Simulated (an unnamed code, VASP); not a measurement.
Ni: VASP beside the unnamed code

The input INCAR:

```
SYSTEM = Ni
  PREC = Accurate
  ENCUT = 520
  EDIFF = 1E-7
  ISMEAR = -1
  SIGMA = 0.1
  LREAL = .False.
  LASPH = .True.
  NELM = 60
  ALGO = Normal
  ISIF = 2
  LWAVE = .False.
  LCHARG = .False.
  GGA = RP
  NBANDS = 11
```

KPOINTS

```
Automatic mesh
0
Gamma
  25 25 25
  0 0 0
```

The input POSCAR:

```
Ni
1.0
    0.0000000000      1.8423940035      1.8423940035
    1.8423940035      0.0000000000      1.8423940035
    1.8423940035      1.8423940035      0.0000000000
Ni
1
Direct
    0.0000000000      0.0000000000      0.0000000000
```

Input for the unnamed code:

```yaml
crystal:
  lattice:
    - [0.0, 1.8423940035, 1.8423940035]
    - [1.8423940035, 0.0, 1.8423940035]
    - [1.8423940035, 1.8423940035, 0.0]
  atoms:
    - { symbol: Ni, position: [0.0, 0.0, 0.0] }
hamiltonian:
  xc: rpbe
  pseudopotentials:
    kind: paw
    paw:
      Ni: "pseudopotentials/Ni.paw"
basis:
  ecutwfc: 420
  fft_grid_basis: typed
kpoints:
  mp_grid: { grid: [25, 25, 25], shift: [0, 0, 0] }
magnetization:
  spin_polarized: false
scf:
  occupations: { method: fermi_dirac, width: 0.1 }
output:
  stress: true
```

Alike in both runs: task single point; functional RPBE; k mesh 25 × 25 × 25; occupations fermi-dirac, width 0.1 eV; no spin polarisation.

|  | VASP | unnamed code |
| --- | --- | --- |
| version | VASP 6.6.1 | unnamed code |
| potentials or method | VASP PAW PBE potentials, release 64 (Ni) | plane waves (420 eV) with PAW, scalar-relativistic |
| plane-wave cutoff (eV) | 520 | 420 |
| valence electrons in the cell | 10 | 18 |

The unnamed code gave:

- pressure (GPa): -15.5

Problem. Which values does VASP return?

Solution. Pressure (GPa): -15.1.

With one functional, cell and mesh, what is left measures potentials, basis and numerics. The two sets of potentials don't hold the same shells in valence.

Caveats: so large a pressure means that the cell lies far from this level's equilibrium, or that cutoff or potentials fall short (VASP); the potentials were made for another functional, which shifts forces and pressure (VASP); the run has no spin polarisation. Spin polarisation is off, so any magnetic state and its effect on volume and gap are missing.
